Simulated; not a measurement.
input.yaml

```yaml
crystal:
  lattice:
    - [2.471523226, 0.0, 0.0]
    - [-1.235761613, 2.1404018997, 0.0]
    - [0.0, 0.0, 4.0271144694]
  atoms:
    - { symbol: Co, position: [0.3333333333, 0.6666666667, 0.25], spin: 1.891 }
    - { symbol: Co, position: [0.6666666667, 0.3333333333, 0.75], spin: 1.891 }
hamiltonian:
  xc: r2scan
  pseudopotentials:
    kind: paw
    paw:
      Co: "pseudopotentials/Co.paw"
basis:
  ecutwfc: 500
  fft_grid_basis: typed
kpoints:
  mp_grid: { grid: [15, 15, 8], shift: [0, 0, 0] }
magnetization:
  spin_polarized: true
scf:
  occupations: { method: methfessel_paxton, width: 1.0 }
  lower_state_search: "off"
output:
  stress: true
```

Output

```
band count auto-derived: 24 (N_el = 34.0; filled up to band 17; 23 by the electrons, moments and atoms)
Engine: dft, x86_64-unknown-linux-gnu
Pseudopotentials: kind: paw
Pseudopotential: Co, paw, valence charge 17, recommended cutoff 500 eV (meta_gga) 
Functional definition: r2SCAN
  parameter k0 = 0.174
  parameter k1 = 0.065
  parameter a1 = 4.9479
  exchange = r2scan_x(k0 = k0, k1 = k1, a1 = a1)
  correlation = r2scan_c
Crystal: 2 atoms, lattice volume = 21.304 Å³
Basis set: ecut = 500 eV, 549 PW (Γ), exchange–correlation on 80×80×120 points (64 copies of the dense FFT grid, shifted against one another)
Bands: 24, of which v1, the nominal top of the filled ones, is band 17 counted from 1 (16 counted from 0)
Symmetry: 24 space group operations
Space group: P63/mmc (ITA 194), of the structure as read, at distance tolerance 2.8e-5 Å
Magnetic group: BNS 194.263 (UNI 1493), of the structure as read, at distance tolerance 2.8e-5 Å
k-points: 135 of 1800
Non-local potential: Co, projectors of the file, l = 0: 3, l = 1: 2, l = 2: 3, l = 3: 1
PAW form: soft (Blöchl's): semilocal exchange-correlation on the pseudo side does not see the compensation charge
PAW frozen core: Co, regenerated for the run's functional (the file was generated under x = pbe(κ = 0.804, μ = 0.2195149727645171), c = pbe(β = 0.06672455060314922))
PAW one-centre angular grid: Co, 590 points (default); XC on 160 Gauss nodes
Initial density: superposition of atomic densities (chi_scale 0.1, normalization cell)
Starting moments: Σ|m| = 3.782 μB on 2 of 2 sites
Initial wavefunctions: pseudopotential atomic-orbital guess
Functional: x = r2scan, c = r2scan; τ floored in thin density (d = 2e-4 eV/Å³)
iter 1 solved again at ethr=5.40e-4 eV; its pass at ethr=3.10e-3 eV (dr2=1.84e-1 eV) is discarded
SCF iter   1: F=—  HF=-10262.401413 eV  |F-HF|=—  |Δ(HF+E_count)|=         —  Δρ=6.43e-2 (↑2.90e-2 ↓6.43e-2)  dr2=1.83e-1  dr2_τ=7.05e-2  dr2_m=4.11e-1  M=3.584 μB ∫|m|=3.681 μB  β_m=1.00  ethr=5.40e-4  ⟨swp⟩=1.0  Hψ=31018  notcnv=0
SCF iter   2: F=—  HF=-10262.682414 eV  |F-HF|=—  |Δ(HF+E_count)|=   2.81e-1  S|Δr|=    0.00e0  Δρ=2.13e-2 (↑1.18e-2 ↓2.13e-2)  dr2=2.22e-2  dr2_τ=2.80e-3  dr2_m=5.00e-2  M=3.561 μB ∫|m|=3.919 μB  β_m=1.00  ethr=5.39e-4  ⟨swp⟩=2.3  Hψ=9805  notcnv=0  κ⁻¹=1.0e0(r=1)
SCF iter   3: F=—  HF=-10262.782302 eV  |F-HF|=—  |Δ(HF+E_count)|=   9.99e-2  S|Δr|=    0.00e0  Δρ=1.03e-2 (↑5.68e-3 ↓1.03e-2)  dr2=8.55e-3  dr2_τ=2.49e-4  dr2_m=1.07e-2  M=3.573 μB ∫|m|=4.038 μB  β_m=1.00  ethr=6.53e-5  ⟨swp⟩=2.0  Hψ=10508  notcnv=0  κ⁻¹=7.5e-3(r=2)
SCF iter   4: F=—  HF=-10262.872935 eV  |F-HF|=—  |Δ(HF+E_count)|=   9.06e-2  S|Δr|=    0.00e0  Δρ=8.46e-3 (↑8.46e-3 ↓1.42e-3)  dr2=8.98e-3  dr2_τ=4.15e-5  dr2_m=2.77e-3  M=3.577 μB ∫|m|=4.099 μB  β_m=1.00  ethr=2.51e-5  ⟨swp⟩=2.0  Hψ=11825  notcnv=0  κ⁻¹=5.7e-4(r=3)
SCF iter   5: F=—  HF=-10262.927664 eV  |F-HF|=—  |Δ(HF+E_count)|=   5.47e-2  S|Δr|=    0.00e0  Δρ=4.10e-3 (↑4.10e-3 ↓2.27e-3)  dr2=3.57e-4  dr2_τ=8.12e-5  dr2_m=1.93e-3  M=3.590 μB ∫|m|=4.141 μB  β_m=1.00  ethr=2.51e-5  ⟨swp⟩=2.1  Hψ=8412  notcnv=0  κ⁻¹=1.1e-4(r=4)
SCF iter   6: F=—  HF=-10262.958600 eV  |F-HF|=—  |Δ(HF+E_count)|=   3.09e-2  S|Δr|=    0.00e0  Δρ=2.43e-3 (↑2.43e-3 ↓1.47e-3)  dr2=1.21e-4  dr2_τ=1.06e-5  dr2_m=6.93e-4  M=3.599 μB ∫|m|=4.167 μB  β_m=1.00  ethr=1.05e-6  ⟨swp⟩=2.0  Hψ=11218  notcnv=0  κ⁻¹=5.2e-7(r=5)
SCF iter   7: F=—  HF=-10262.977324 eV  |F-HF|=—  |Δ(HF+E_count)|=   1.87e-2  S|Δr|=    0.00e0  Δρ=1.56e-3 (↑1.56e-3 ↓1.29e-3)  dr2=3.17e-5  dr2_τ=3.56e-6  dr2_m=3.65e-4  M=3.606 μB ∫|m|=4.186 μB  β_m=1.20  ethr=3.55e-7  ⟨swp⟩=2.0  Hψ=11218  notcnv=0  defer=1
Mixer restart at iter 7: flushing history
spin-set hold released at iteration 7 (site moments contracting): the magnetisation degrees of freedom join the quasi-Newton model from the next iteration; the mixer history was flushed
SCF iter   8: F=—  HF=-10262.987713 eV  |F-HF|=—  |Δ(HF+E_count)|=   1.04e-2  S|Δr|=    0.00e0  Δρ=9.42e-4 (↑9.42e-4 ↓7.38e-4)  dr2=2.63e-5  dr2_τ=2.49e-6  dr2_m=1.12e-4  M=3.610 μB ∫|m|=4.200 μB  β_m=1.20  ethr=9.32e-8  ⟨swp⟩=2.2  Hψ=11543  notcnv=0  defer=2  κ⁻¹=1.0e0(r=1)
SCF iter   9: F=—  HF=-10262.999554 eV  |F-HF|=—  |Δ(HF+E_count)|=   1.18e-2  S|Δr|=    0.00e0  Δρ=5.43e-4 (↑4.65e-4 ↓5.43e-4)  dr2=1.91e-5  dr2_τ=8.37e-7  dr2_m=3.54e-5  M=3.619 μB ∫|m|=4.224 μB  β_m=1.20  ethr=7.75e-8  ⟨swp⟩=3.2  Hψ=14304  notcnv=0  defer=3  κ⁻¹=8.8e-2(r=2)
SCF iter  10: F=—  HF=-10263.001651 eV  |F-HF|=—  |Δ(HF+E_count)|=   2.10e-3  S|Δr|=    0.00e0  Δρ=3.83e-4 (↑2.82e-4 ↓3.83e-4)  dr2=1.54e-5  dr2_τ=3.81e-7  dr2_m=1.17e-5  M=3.622 μB ∫|m|=4.233 μB  β_m=1.20  ethr=5.62e-8  ⟨swp⟩=2.0  Hψ=11545  notcnv=0  defer=3  κ⁻¹=4.0e-3(r=3)
SCF iter  11: F=—  HF=-10263.002579 eV  |F-HF|=—  |Δ(HF+E_count)|=   9.29e-4  S|Δr|=    0.00e0  Δρ=9.00e-5 (↑5.67e-5 ↓9.00e-5)  dr2=1.06e-6  dr2_τ=3.15e-8  dr2_m=1.09e-7  M=3.628 μB ∫|m|=4.248 μB  β_m=1.20  ethr=4.52e-8  ⟨swp⟩=3.2  Hψ=13347  notcnv=0  defer=3  κ⁻¹=4.2e-4(r=4)
SCF iter  12: F=—  HF=-10263.002615 eV  |F-HF|=—  |Δ(HF+E_count)|=   3.57e-5  S|Δr|=    0.00e0  Δρ=5.60e-5 (↑5.32e-5 ↓5.60e-5)  dr2=1.97e-7  dr2_τ=1.05e-8  dr2_m=3.09e-7  M=3.628 μB ∫|m|=4.248 μB  β_m=1.20  ethr=3.13e-9  ⟨swp⟩=2.1  Hψ=11045  notcnv=0  defer=3  κ⁻¹=2.2e-4(r=5)
SCF iter  13: F=—  HF=-10263.002650 eV  |F-HF|=—  |Δ(HF+E_count)|=   3.48e-5  S|Δr|=    0.00e0  Δρ=3.47e-5 (↑2.37e-5 ↓3.47e-5)  dr2=1.76e-7  dr2_τ=2.87e-9  dr2_m=6.68e-9  M=3.627 μB ∫|m|=4.246 μB  β_m=1.20  ethr=2.94e-10  ⟨swp⟩=5.1  Hψ=26750  notcnv=0  κ⁻¹=9.9e-5(r=6)
SCF iter  14: F=—  HF=-10263.002645 eV  |F-HF|=—  |Δ(HF+E_count)|=   4.88e-6  S|Δr|=    0.00e0  Δρ=3.31e-5 (↑3.31e-5 ↓1.18e-5)  dr2=5.86e-8  dr2_τ=9.31e-10  dr2_m=9.32e-8  M=3.628 μB ∫|m|=4.247 μB  β_m=1.20  ethr=2.94e-10  ⟨swp⟩=3.0  Hψ=27816  notcnv=0  κ⁻¹=3.1e-5(r=7)
SCF iter  15: F=—  HF=-10263.002651 eV  |F-HF|=—  |Δ(HF+E_count)|=   6.28e-6  S|Δr|=    0.00e0  Δρ=2.49e-6 (↑2.49e-6 ↓1.49e-6)  dr2=7.61e-10  dr2_τ=1.15e-10  dr2_m=3.00e-10  M=3.627 μB ∫|m|=4.246 μB  β_m=1.20  ethr=1.72e-10  ⟨swp⟩=4.9  Hψ=24391  notcnv=0  κ⁻¹=1.1e-6(r=8)
SCF iter  16: F=-10263.002652 eV  HF=-10263.002652 eV  |F-HF|=6.16e-9  |Δ(HF+E_count)|=   1.88e-7  S|Δr|=    0.00e0  Δρ=1.09e-6 (↑6.39e-7 ↓1.09e-6)  dr2=1.01e-10  dr2_τ=2.25e-11  dr2_m=6.58e-11  M=3.627 μB ∫|m|=4.246 μB  ethr=2.24e-12  ⟨swp⟩=3.9  Hψ=17860  notcnv=0
SCF 1 converged in 16 iterations: F = -10263.002652 eV  dr2 = 1.01e-10
this state was not tested for a lower state beside it, because cold or Methfessel-Paxton smearing, or corrected tetrahedra, fill the levels in a way that the test cannot read (fill_not_monotonic; see scf.lower_state_search)
SCF converged after 16 iterations
Magnetization: 3.6274 μB (18.8137 up, 15.1863 down)
Absolute magnetization: 4.2497 μB (∫|ρ↑−ρ↓|, with the PAW one-centre terms)
Spin contamination: 0.1363 ħ² per cell (⟨S²⟩ above its minimum at these occupations)
Per-site moments (μB) at R_I (Å): [(1.9501429782661313, 1.018010812546005), (1.9501429782661308, 1.018010812546005)]
Free energy (F): -10263.002652 eV
Harris-Foulkes:  -10263.002652 eV  (|F-HF|=6.16e-9)
Internal energy: -10263.147398 eV  (E = F + TS)
E sigma→0 (E₀):  -10263.038838 eV
Entropy (-TS):   0.144746 eV (72.373 meV/atom)
Fermi energy:    19.218048 eV
--- Per-component energies (eV) ---
  E_band       = -525.492453
  E_kinetic    = 908.941673
  E_local      = -5614.522619  (includes V_loc(G=0)·N_el)
  E_nonlocal   = 911.900978
  E_hartree    = 2356.828187
  E_xc         = -315.689408
  E_vxc        = -460.513000  (∫ρ·V_xc dr)
  E_paw        = -3047.450460  (= ΣΔE_a)
  E_vpaw       = -1014.439272  (= ΣTr[D̂ρ^β])
  E_aug_tail   = 0.000074  (compensation charges beyond the density's cutoff)
  E_vtau       = 29.484115  (kinetic-family band-sum trace: ∫τ·v_τ [+ j·A + Jᵃ·Aᵃ] dr)
  E_ewald      = -5462.565411
  E_core_change = -0.590412  (= ΣΔE_core)
  E_smearing   = 0.144746  (= −TS)
  E_closure    = -0.000000  (closes the sum)
  Σ components = -10263.002652   (vs F -10263.002652, Δ=0.00e0)
--- Stress (GPa, compression-positive) ---
       -0.571860       0.000000       0.000000
        0.000000      -0.571860      -0.000000
        0.000000      -0.000000       1.506896
  P = ⅓ Tr σ = 0.1211 GPa (1.211 kbar)
```

Launched by

```sh
dft run input.yaml --threads 1 --pin off --max-ram 3584MiB --backend cpu --events-out ev --progress --plain --runs-dir out
```

On 1 thread of Intel(R) Xeon(R) Platinum 8259CL CPU @ 2.50GHz (Skylake/Cascade Lake) (shared host) this took about 46 s of wall time and 42 s of CPU time.
